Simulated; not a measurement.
# La chain started as a zigzag, moments started antiparallel: period, moment and channels by functional, part 2 of 5

Aim: how far do the period, the moment and the conductance of the La chain started as a zigzag, moments started antiparallel depend on the functional, the datasets and spin-orbit coupling, and at what cost?

DFT PBE, plane waves, PAW; relaxation of a chain's period (the session's first sound run).

So far. Step 2 (The relaxed wire, level PBE, functional PBE): The cell's length comes to 5.785 Å with no moment. That is -17 % against the start, more than a small adjustment.

**3. The perfect wire, level PBE, k-mesh 1×1×14**

This step: DFT PBE, plane waves, PAW; channels and complex bands of a perfect chain.

At the relaxed period the Bloch states of the perfect chain are found at each energy: those that move forward count the open channels, and those that decay describe how a disturbance dies away inside the wire itself. An energy step of 0.035 eV is under the 0.039 eV that the program asks for its thermal average at 300 K.

File input.yaml:

```yaml
crystal:
  lattice:
    - [9.0, 0.0, 0.0]
    - [0.0, 7.5, 0.0]
    - [0.0, 0.0, 5.7850270524]
  atoms:
    - { symbol: La, position: [0.473971003, 0.5, 0.0] }
    - { symbol: La, position: [0.526028997, 0.5, 0.5] }
kpoints:
  mp_grid: { grid: [1, 1, 14] }
  band_path: { path: ["Γ", Z], npoints: 60 }
scf:
  occupations: { method: fermi_dirac, width: 0.05 }
hamiltonian:
  xc: pbe
output:
  transmission:
    e_range: [-2, 2]
    de: 0.035
    kmesh: [1, 1]
    reduced_basis: true
    leads: [[0, 0]]
  dos: { projected: true, e_range: [-6, 4] }
  write_potential: true
  write_density: true
  volumetric_format: npy
  elf: true
```

Run with:

```
$ dft run input.yaml --threads 4 --pin off --max-ram 8192MiB --backend cpu --events-out ev --progress --plain --runs-dir out
```

Numbers of over 12 decimals in the logs are rounded to 6 here.

Log:

```text
La: projections on atomic orbitals take those of the free atom [Kr 4d10] 4f0 5s2 5p6 5d1 6s2, of charge +0.00 (hamiltonian.pseudopotentials.projection_atoms); the dataset's partial waves leave at most 1.9e-5 of an orbital's norm unspanned inside its sphere
[...]
Crystal: 2 atoms, lattice volume = 390.489 Å³
Basis set: ecut = 420 eV, 7625 PW (Γ)
Bands: 15, of which v1, the nominal top of the filled ones, is band 11 counted from 1 (10 counted from 0)
Symmetry: 8 space group operations
[...]
k-points: 8 of 14
[...]
SCF iter   1: F=—  HF=-12495.851433 eV  |F-HF|=—  |Δ(HF+E_count)|=         —  Δρ=4.38e-3  dr2=2.10e-1  ethr=1.77e-3  ⟨swp⟩=8.8  Hψ=735  notcnv=0
[...]
SCF iter   8: F=-12495.851009 eV  HF=-12495.851009 eV  |F-HF|=4.97e-9  |Δ(HF+E_count)|=   2.18e-7  Δρ=2.17e-6  dr2=2.31e-8  ethr=4.55e-10  ⟨swp⟩=7.2  Hψ=477  notcnv=0
SCF 1 converged in 8 iterations: F = -12495.851009 eV  dr2 = 2.31e-8
[...]
NSCF: frozen V_eff on 61 k-points
transmission: 8 of 48 steps passed
transmission: 16 of 48 steps passed
[...]
transmission: 48 of 48 steps passed
WARN: The input density's exchange-correlation potential varies sharply where the density is thin. Do not read a vacuum level from v_tot or v_xc, or from such a field of the output density. On a cell that repeats whose density bears no net charge and no dipole along the vacuum's axis use v_es (v_loc + v_h of the components); under efield.dipole_correction with no amplitude use v_es + v_field, which holds any external [...]
SCF converged after 8 iterations
Free energy (F): -12495.851009 eV
[...]
Internal energy: -12495.813454 eV  (E = F + TS)
E sigma→0 (E₀):  -12495.832231 eV
Entropy (-TS):   -0.037554 eV (-18.777 meV/atom)
Fermi energy:    -0.288567 eV
[...]
--- Band table (eV; the first three rows and the last of 8) ---
  k-point 0: bands = [... 7 lower, -15.0370, -1.2051, -1.1765, -1.0015, -0.6506, 0.0879, 0.2772, 0.6859]
  k-point 1: bands = [... 7 lower, -15.0962, -1.1738, -1.1615, -1.0408, -0.5064, 0.1091, 0.2920, 0.6526]
  k-point 2: bands = [... 7 lower, -15.2674, -1.1459, -1.0819, -1.0154, -0.2130, 0.1772, 0.3355, 0.5587]
  k-point 7: bands = [... 7 lower, -16.9125, -0.4827, -0.4827, -0.0304, -0.0304, 0.0749, 0.0749, 0.7072]
--- Transmission ---
  basis      : 595 plane waves across, 8 finite elements along
  points     : 1, standing for a mesh of 1 x 1
  filling    : by the input's occupations and mesh, since the crystals that have channels conduct as metals do. If one of these is a semiconductor, that mesh has misplaced its level
  energies   : 115 from -2.000000 to 1.990000 eV about the Fermi level, 0.035000 eV apart; the leads are filled to 0.000000 eV, and channels, transmission and decay are at -0.005000 eV
  crystal 0  : La2, at the sites [0, 0], period 5.7850 Å: whole cells are its period
    offset         : up to 0.0000 Å between an atom of the period and one for which it stands
    filled         : 13.1 meV over the level at which it is neutral
    channels       : 4.000000e0 a spin
    conductance    : 4.5915e14 S/m² at 300 K; may be off by some 0.0 % by where its bands' edges are placed, 0.0 % from the distance to neutral
```

Wall time 95 s (4 threads of Intel Xeon Platinum 8375C at 2.90GHz (Ice Lake), shared host); peak memory 0.88 GiB; 3.9 min of CPU time.

In the SCF lines HF is the Harris–Foulkes energy and dr2 the Hartree energy of the density residual, in eV; the loop may stop once dr2 is under the threshold and the program's other checks hold. Hψ counts applications of the Hamiltonian.

This step gave:

- energy at zero smearing: -12495.8322 eV
- channels at the energy nearest the Fermi level, one spin: 4
- conductance of the lead as this run defines it: 4.000 G₀
- band gap: 0 eV

Open channels of the lead, one spin against energy, zero at the Fermi level:

| energy (eV) | open channels of the lead, one spin |
| --- | --- |
| -2.00 | 0 |
| -1.90 | 0 |
| -1.79 | 0 |
| -1.69 | 0 |
| -1.58 | 0 |
| -1.48 | 0 |
| -1.37 | 0 |
| -1.23 | 0 |
| -1.12 | 0 |
| -1.02 | 0 |
| -0.92 | 1 |
| -0.81 | 2 |
| -0.70 | 3 |
| -0.60 | 3 |
| -0.49 | 3 |
| -0.39 | 3 |
| -0.28 | 4 |
| -0.18 | 4 |
| -0.07 | 4 |
| -0.01 | 4 |
| 0.07 | 4 |
| 0.17 | 4 |
| 0.28 | 4 |
| 0.38 | 5 |
| 0.48 | 5 |
| 0.59 | 6 |
| 0.69 | 6 |
| 0.80 | 6 |
| 0.91 | 6 |
| 1.01 | 5 |
| 1.11 | 3 |
| 1.22 | 3 |
| 1.36 | 3 |
| 1.47 | 1 |
| 1.57 | 1 |
| 1.68 | 1 |
| 1.78 | 2 |
| 1.89 | 2 |
| 1.99 | 2 |

The slowest values at each energy, most degenerate partners merged, listed up to 1.5 1/Å. Im kz of the slowest decaying states against energy, zero at the Fermi level:

```csv
energy (eV),decay 1 (Å⁻¹),decay 2 (Å⁻¹),decay 3 (Å⁻¹),decay 4 (Å⁻¹)
-2.000,0.370,0.425,0.534,0.850
-1.790,0.343,0.386,0.476,0.813
-1.615,0.317,0.349,0.423,0.780
-1.405,0.279,0.295,0.352,0.739
-1.195,0.226,0.229,0.271,0.696
-0.985,0.114,0.152,0.158,0.649
-0.810,0.0581,0.607,0.679,0.885
-0.600,0.0639,0.551,0.629,0.852
-0.390,0.0302,0.489,0.574,0.817
-0.215,0.430,0.523,0.786,0.877
-0.005,0.345,0.452,0.748,0.841
0.205,0.229,0.365,0.707,0.801
0.415,0.241,0.663,0.757,0.882
0.590,0.623,0.715,0.858,1.000
0.800,0.570,0.655,0.830,0.933
1.010,0.0760,0.504,0.564,0.802
1.185,0.253,0.393,0.455,0.631
1.395,0.226,0.430,0.450,0.454
1.605,0.163,0.412,0.432,0.461
1.815,0.0166,0.352,0.384,0.491
```

Electronic bands along the path, in eV, zero at the Fermi level:

```
  point  band 9  band 10  band 11  band 12  band 13  band 14  band 15
      Γ   -0.92    -0.89    -0.71    -0.36     0.38     0.57     0.97
halfway   -0.78    -0.56    -0.51     0.48     0.61     0.72     0.74
      Z   -0.19    -0.19     0.26     0.26     0.36     0.36     1.00
```

The electronic bands as a text plot (rows in eV):

```
    1.0 |***********                                        *****
    0.9 |           *****                     **       *****
    0.8 |                *****        ********  *******
    0.7 |                     *********      *********
    0.6 |            **********  ****      ****  ***  ***
    0.6 |************        ****    ******         **** ***
    0.5 |              ******       **  ***             *** ***
    0.4 |**************          ***       ***             *** **
    0.3 |                     ***             ***             ***
    0.2 |                   **                   **         *****
    0.2 |                 **                       ***    ** **
    0.1 |               **                            *******
    0.0 |             **                             *******
   -0.1 |           **                             ****     ***
   -0.2 |         **                            ****           **
   -0.2 |      ***                            ****            ***
   -0.3 | *****                            *****           ***
   -0.4 |*                              *****           ***
   -0.5 |                            ****           ****
   -0.6 |                        *****           ***
   -0.6 |                    *******        *****
   -0.7 |**********  ***********       *****
   -0.8 |          ** *****    ********
   -0.9 |**********************
         Γ                                                      Z
```

ELF in the ca plane at fractional y = 0.500, with atoms of La within 0.2 Å of it. It is the smooth field of the valence electrons, not physical close to the nuclei.

Values, 24 rows by 16 columns, each cell a mean:
```
0.15 0.11 0.07 0.05 0.04 0.05 0.07 0.10 0.11 0.08 0.06 0.04 0.04 0.06 0.09 0.13
0.18 0.15 0.12 0.10 0.08 0.07 0.07 0.08 0.08 0.07 0.07 0.07 0.09 0.10 0.13 0.17
0.20 0.20 0.20 0.19 0.16 0.12 0.08 0.06 0.06 0.07 0.09 0.14 0.18 0.20 0.20 0.20
0.19 0.23 0.30 0.32 0.27 0.16 0.08 0.05 0.04 0.06 0.11 0.22 0.30 0.32 0.27 0.21
0.17 0.24 0.36 0.43 0.36 0.20 0.08 0.03 0.03 0.05 0.12 0.28 0.41 0.41 0.30 0.20
0.12 0.21 0.38 0.48 0.40 0.20 0.07 0.03 0.02 0.04 0.11 0.29 0.46 0.46 0.30 0.16
0.07 0.15 0.34 0.47 0.39 0.19 0.09 0.06 0.06 0.07 0.12 0.28 0.45 0.43 0.24 0.10
0.05 0.10 0.27 0.41 0.36 0.23 0.24 0.33 0.36 0.29 0.22 0.28 0.40 0.37 0.18 0.06
0.17 0.19 0.26 0.34 0.34 0.39 0.62 0.77 0.80 0.72 0.51 0.34 0.35 0.31 0.22 0.17
0.64 0.59 0.44 0.31 0.32 0.58 0.80 0.76 0.71 0.79 0.74 0.43 0.30 0.36 0.52 0.63
0.75 0.80 0.67 0.34 0.27 0.64 0.72 0.31 0.16 0.52 0.76 0.45 0.25 0.48 0.77 0.79
0.27 0.61 0.72 0.39 0.23 0.60 0.68 0.24 0.09 0.46 0.73 0.40 0.24 0.56 0.73 0.43
0.04 0.44 0.72 0.44 0.23 0.53 0.78 0.67 0.59 0.75 0.73 0.34 0.27 0.61 0.68 0.19
0.44 0.70 0.76 0.46 0.27 0.41 0.67 0.76 0.76 0.74 0.57 0.31 0.31 0.62 0.78 0.57
0.83 0.80 0.64 0.39 0.32 0.32 0.33 0.37 0.37 0.35 0.32 0.32 0.33 0.49 0.73 0.82
0.63 0.51 0.35 0.30 0.38 0.34 0.17 0.08 0.07 0.11 0.24 0.39 0.34 0.30 0.41 0.58
0.14 0.13 0.15 0.27 0.43 0.41 0.21 0.08 0.05 0.12 0.30 0.45 0.37 0.20 0.13 0.13
0.03 0.05 0.12 0.28 0.46 0.46 0.27 0.13 0.10 0.18 0.37 0.49 0.39 0.20 0.07 0.03
0.02 0.04 0.12 0.29 0.44 0.44 0.30 0.18 0.15 0.22 0.37 0.46 0.38 0.21 0.08 0.03
0.03 0.05 0.12 0.24 0.36 0.37 0.29 0.21 0.19 0.23 0.33 0.38 0.31 0.19 0.08 0.04
0.05 0.06 0.11 0.17 0.24 0.26 0.23 0.21 0.20 0.22 0.25 0.25 0.21 0.14 0.08 0.05
0.07 0.07 0.08 0.10 0.12 0.15 0.17 0.18 0.19 0.18 0.16 0.13 0.11 0.09 0.08 0.07
0.09 0.08 0.06 0.05 0.06 0.07 0.11 0.15 0.16 0.13 0.09 0.06 0.05 0.06 0.07 0.09
0.12 0.09 0.05 0.04 0.04 0.05 0.07 0.12 0.13 0.10 0.06 0.04 0.04 0.04 0.07 0.11
```
Columns run along c (5.8 Å), rows up along a (9.0 Å). Atoms in or near the plane, at fractional coordinates: La at (0.00, 0.47), La at (0.50, 0.53).

Electrostatic potential energy in the ca plane at fractional y = 0.500, with atoms of La within 0.2 Å of it. With pseudopotentials it is smooth inside the atoms' cores, unlike the true potential.

Ten even steps from '_' (-46 eV) to '@' (3 eV), each cell a mean:
```
@@@@@@@@@@@@@@@@@@@@@@@@@@@@@@@@
@@@@@@@@@@@@@@@@@@@@@@@@@@@@@@@@
@@@@@@@@@@@@@@@@@@@@@@@@@@@@@@@@
@@@@@@@@@@@@@@@@@@@@@@@@@@@@@@@@
@@@@@@@@@@@@@@@@@@@@@@@@@@@@@@@@
@@@@@@@@@@@@@@@@@@@@@@@@@@@@@@@@
@@@@@@@@@@@@@@@@@@@@@@@@@@@@@@@@
@@@@@@@@@@@@%%%%##%%%%@@@@@@@@@@
%%%%@@@@@@%%**====++##%%@@@@%%%%
++**%%%%%%**::______==%%%%%%##**
__::++%%%%++__..--__::##%%##==..
::__::####++__::==__..**##++__..
++__::**%%**::______==####==__::
____--##%%%%**----==##%%%%**..__
..--**%%@@@@%%####%%%%@@%%##++::
**##%%@@@@@@@@@@%%@@@@@@@@%%####
%%%%@@@@@@@@@@@@@@@@@@@@@@@@@@%%
@@@@@@@@@@@@@@@@@@@@@@@@@@@@@@@@
@@@@@@@@@@@@@@@@@@@@@@@@@@@@@@@@
@@@@@@@@@@@@@@@@@@@@@@@@@@@@@@@@
@@@@@@@@@@@@@@@@@@@@@@@@@@@@@@@@
@@@@@@@@@@@@@@@@@@@@@@@@@@@@@@@@
@@@@@@@@@@@@@@@@@@@@@@@@@@@@@@@@
@@@@@@@@@@@@@@@@@@@@@@@@@@@@@@@@
```
Columns run along c (5.8 Å; values clipped at the 3rd and 97th percentile), rows up along a (9.0 Å). Atoms in or near the plane, at fractional coordinates: La at (0.00, 0.47), La at (0.50, 0.53).

Valence density in the ca plane at fractional y = 0.500, with atoms of La within 0.2 Å of it. It is the smooth field of the valence electrons, not physical close to the nuclei.

Values in e/Å³, 24 rows by 16 columns, each cell a mean:
```
0.0 0.0 0.0 0.0 0.0 0.0 0.0 0.0 0.0 0.0 0.0 0.0 0.0 0.0 0.0 0.0
0.0 0.0 0.0 0.0 0.0 0.0 0.0 0.0 0.0 0.0 0.0 0.0 0.0 0.0 0.0 0.0
0.0 0.0 0.0 0.0 0.0 0.0 0.0 0.0 0.0 0.0 0.0 0.0 0.0 0.0 0.0 0.0
0.0 0.0 0.0 0.0 0.0 0.0 0.0 0.0 0.0 0.0 0.0 0.0 0.0 0.0 0.0 0.0
0.0 0.0 0.0 0.0 0.0 0.0 0.0 0.0 0.0 0.0 0.0 0.0 0.0 0.0 0.0 0.0
0.0 0.0 0.0 0.0 0.0 0.0 0.0 0.0 0.0 0.0 0.0 0.0 0.0 0.0 0.0 0.0
0.0 0.0 0.0 0.0 0.0 0.0 0.0 0.0 0.0 0.0 0.0 0.0 0.0 0.0 0.0 0.0
0.0 0.0 0.0 0.1 0.1 0.1 0.1 0.2 0.2 0.1 0.1 0.1 0.1 0.1 0.0 0.0
0.1 0.1 0.1 0.1 0.1 0.2 0.5 0.8 0.8 0.6 0.3 0.2 0.1 0.1 0.1 0.1
0.6 0.5 0.3 0.2 0.2 0.5 1.1 1.5 1.6 1.4 0.8 0.3 0.2 0.2 0.4 0.6
1.5 1.3 0.7 0.4 0.3 0.8 1.5 1.5 1.4 1.6 1.2 0.5 0.3 0.5 1.0 1.4
1.5 1.6 1.2 0.5 0.4 0.8 1.5 1.5 1.4 1.6 1.3 0.5 0.4 0.8 1.4 1.6
1.4 1.5 1.3 0.6 0.3 0.6 1.3 1.6 1.6 1.5 1.0 0.4 0.4 0.9 1.5 1.4
1.6 1.5 1.1 0.5 0.2 0.3 0.6 0.9 1.0 0.8 0.5 0.3 0.3 0.7 1.3 1.6
1.3 1.0 0.6 0.2 0.2 0.1 0.2 0.3 0.3 0.2 0.2 0.1 0.2 0.4 0.8 1.2
0.4 0.3 0.2 0.1 0.1 0.1 0.1 0.1 0.1 0.1 0.1 0.1 0.1 0.1 0.2 0.4
0.1 0.1 0.1 0.0 0.0 0.0 0.0 0.0 0.0 0.0 0.0 0.0 0.0 0.0 0.1 0.1
0.0 0.0 0.0 0.0 0.0 0.0 0.0 0.0 0.0 0.0 0.0 0.0 0.0 0.0 0.0 0.0
0.0 0.0 0.0 0.0 0.0 0.0 0.0 0.0 0.0 0.0 0.0 0.0 0.0 0.0 0.0 0.0
0.0 0.0 0.0 0.0 0.0 0.0 0.0 0.0 0.0 0.0 0.0 0.0 0.0 0.0 0.0 0.0
0.0 0.0 0.0 0.0 0.0 0.0 0.0 0.0 0.0 0.0 0.0 0.0 0.0 0.0 0.0 0.0
0.0 0.0 0.0 0.0 0.0 0.0 0.0 0.0 0.0 0.0 0.0 0.0 0.0 0.0 0.0 0.0
0.0 0.0 0.0 0.0 0.0 0.0 0.0 0.0 0.0 0.0 0.0 0.0 0.0 0.0 0.0 0.0
0.0 0.0 0.0 0.0 0.0 0.0 0.0 0.0 0.0 0.0 0.0 0.0 0.0 0.0 0.0 0.0
```
Columns run along c (5.8 Å), rows up along a (9.0 Å). Atoms in or near the plane, at fractional coordinates: La at (0.00, 0.47), La at (0.50, 0.53).

By hand: the program gives 4.5915 × 10^14 S/m² over the cell's cross-section of 67.50 Å² = 6.750 × 10^-19 m², so one cell conducts 3.099 × 10^-4 S. Divided by G0 = 2e²/h = 7.748 × 10^-5 S this is 4.00 G0, a resistance of 3.23 kΩ.

At the computed energy nearest the Fermi level there are 4 channels a spin, and the thermal average gives 4.00 G₀.

[end of part 2 of 5]

[Logs are printed without paths, hosts, clocks, repeated set-up lines and the standing remarks that a program may print on its own settings, such as how far it seeks lower states.]

[Hosts, paths, dates, database ids (printed as entryN), source tags and the programs' standing remarks are cut or masked in the printed files.]
